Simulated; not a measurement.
Y started on a K site and K started on a Ta site, 3.45 Å apart on the ideal sites in cubic perovskite KTaO3, 40 atoms, charge 0

Method: DFT, PBEsol, PAW, plane waves.

Command:

```sh
dft run in.yaml --threads 7 --pin off --max-ram 13300MiB --runs-dir r --events-out ev --progress --plain
```

The input less its lattice and atoms:

```yaml
crystal:
  symmetry: { detect: false }
kpoints:
  mp_grid: { grid: [1, 1, 1], shift: [0.25, 0.25, 0.25] }
hamiltonian:
  xc: pbesol
scf:
  occupations: { method: fermi_dirac, width: 0.01 }
relax:
  f_tol: 0.03
  max_steps: 80
  escape_saddle: false
  adjacent_minimum: "off"
output:
  forces: true
  eigenvalues: true
  populations: true
```

Start:

```xyz
40
Lattice="7.9709 0.0000 0.0000 0.0000 7.9709 0.0000 0.0000 0.0000 7.9709" Properties=species:S:1:pos:R:3 pbc="T T T"
K     7.8987    7.9478    0.0255
K     7.9502    0.0050    3.9512
K     7.9553    3.9668    0.0322
K     0.0191    3.9919    3.9909
K     4.0008    0.0260    7.9512
K     3.9533    0.0212    3.9616
K     3.9429    3.9856    7.9468
K     1.9841    1.9994    2.0028
Y     3.9950    3.9710    3.9993
Ta    1.9988    1.9783    5.9724
Ta    2.0102    5.9623    1.9944
Ta    1.9857    5.9992    5.9632
Ta    5.9956    1.9712    1.9924
Ta    5.9970    1.9809    5.9562
Ta    5.9969    5.9803    2.0026
Ta    5.9900    5.9895    5.9574
O     1.9859    2.0144    7.9582
O     1.9984    2.0032    3.9946
O     2.0074    5.9716    0.0033
O     2.0002    5.9640    3.9597
O     5.9706    1.9975    7.9639
O     5.9930    1.9889    3.9590
O     5.9866    5.9863    7.9698
O     5.9891    5.9867    4.0125
O     0.0082    2.0112    2.0083
O     7.9561    1.9826    5.9790
O     0.0249    5.9649    1.9822
O     7.9664    5.9829    5.9765
O     4.0198    1.9638    1.9684
O     3.9902    2.0198    5.9998
O     3.9310    5.9836    1.9918
O     3.9997    5.9853    5.9798
O     1.9699    7.9354    1.9862
O     1.9453    0.0276    5.9707
O     2.0003    3.9745    2.0043
O     1.9807    4.0117    5.9717
O     5.9767    7.9637    2.0126
O     5.9947    0.0196    6.0250
O     5.9792    3.9616    2.0014
O     5.9534    4.0005    5.9448
```

Steps:

| step | energy less the first (eV) | largest force component (eV/Å) |
| --- | --- | --- |
| start | 0.000 | 6.162 |
| 1 | -4.279 | 2.221 |
| 2 | -5.241 | 1.343 |
| 3 | -5.527 | 1.042 |
| 4 | -6.028 | 0.646 |
| 5 | -6.309 | 0.383 |
| 6 | -6.351 | 0.776 |
| 7 | -6.373 | 0.840 |
| 8 | -6.476 | 0.427 |
| 9 | -6.647 | 0.363 |
| 10 | -6.710 | 0.349 |
| 11 | -6.747 | 0.210 |
| 12 | -6.753 | 0.078 |
| 13 | -6.755 | 0.054 |
| 14 | -6.756 | 0.058 |
| 15 | -6.756 | 0.083 |
| 16 | -6.757 | 0.030 |
| 17 | -6.757 | 0.030 |

A structure on the way, about -5.24 eV from the start:

```xyz
40
Lattice="7.9709 0.0000 0.0000 0.0000 7.9709 0.0000 0.0000 0.0000 7.9709" Properties=species:S:1:pos:R:3 pbc="T T T"
K     0.0565    0.0504    0.0476
K     0.0414    0.0408    3.9194
K     0.0560    3.9260    0.0493
K     7.9573    3.9604    3.9511
K     3.9245    0.0545    0.0574
K     3.9641    7.9539    3.9558
K     3.9662    3.9512    7.9653
K     1.9287    1.9540    1.9486
Y     3.8756    3.8548    3.9054
Ta    1.9973    1.9778    5.9563
Ta    2.0181    5.9556    1.9911
Ta    1.9871    5.9804    5.9922
Ta    5.9409    1.9960    1.9930
Ta    6.0003    1.9850    5.9907
Ta    6.0074    5.9884    1.9785
Ta    5.9791    5.9805    5.9702
O     1.9937    2.0288    7.7349
O     2.2155    2.2185    4.1175
O     2.0164    5.9254    7.9418
O     2.0863    5.8821    4.0136
O     5.9339    2.0234    7.9483
O     5.8648    2.0767    4.0142
O     5.9619    5.9578    0.0015
O     5.9261    5.9455    3.9900
O     7.7311    2.0128    2.0047
O     7.9429    2.0230    5.9193
O     7.9454    5.9127    2.0044
O     7.9653    5.9630    5.9621
O     4.1082    2.1649    2.1798
O     4.0089    2.0953    5.8700
O     4.0160    5.8840    2.0872
O     3.9869    5.9374    5.9172
O     1.9637    7.7414    1.9946
O     2.0010    7.9512    5.9220
O     2.1954    4.1124    2.2029
O     2.0880    4.0171    5.8689
O     5.9379    7.9452    2.0084
O     5.9578    0.0064    5.9719
O     5.8543    4.0184    2.1078
O     5.8990    3.9959    5.8978
```

End:

```
K Y Ta O
1.0
     7.97088    0.00000    0.00000
     0.00000    7.97088    0.00000
     0.00000    0.00000    7.97088
K Y Ta O
8 1 7 24
Direct
  0.98459 0.99262 0.99588
  0.98611 0.00482 0.49938
  0.98410 0.49848 0.00034
  0.99879 0.49245 0.49155
  0.51199 0.99830 0.00084
  0.50967 0.99415 0.49993
  0.51292 0.50562 0.00257
  0.24432 0.19502 0.18719
  0.48603 0.43157 0.46363
  0.24075 0.24572 0.73280
  0.24489 0.73287 0.24828
  0.24666 0.75861 0.75911
  0.75570 0.23843 0.23816
  0.74531 0.24652 0.74303
  0.74305 0.74316 0.24908
  0.74522 0.74607 0.74715
  0.25461 0.36314 0.94337
  0.25768 0.27650 0.50586
  0.24771 0.76067 0.00602
  0.25748 0.73398 0.51514
  0.73923 0.25263 0.99458
  0.74882 0.25758 0.50340
  0.75518 0.74767 0.00071
  0.74691 0.75379 0.50312
  0.97848 0.28621 0.25361
  0.99669 0.24546 0.74820
  0.99954 0.72465 0.24932
  0.00194 0.75868 0.75408
  0.51720 0.24335 0.28106
  0.50047 0.26090 0.72929
  0.50460 0.76928 0.24145
  0.50118 0.75824 0.76109
  0.24623 0.94958 0.35202
  0.25500 0.00714 0.76592
  0.29992 0.51085 0.27935
  0.25871 0.51469 0.73082
  0.76870 0.99584 0.24750
  0.74759 0.00216 0.75367
  0.71698 0.50333 0.26813
  0.74810 0.50318 0.74525
```

Self-consistency was reached.

Time: 84 s of wall time on 7 threads of a Neoverse-V2 processor, on a host shared with other runs; peak host memory 1.1 GiB.

Question: How much energy did the relaxation gain, and which atom moved most?

Answer: 6.76 eV in 17 steps, from a start with small random displacements (the gain also holds any tilting of the ideal host); atom 17 (O) moved 0.98 Å, the median atom 0.13 Å (drift of the whole cell removed).

The run had no spin, and a state with a moment may lie lower. The one k point has no symmetry partners, which can distort the end along one axis.
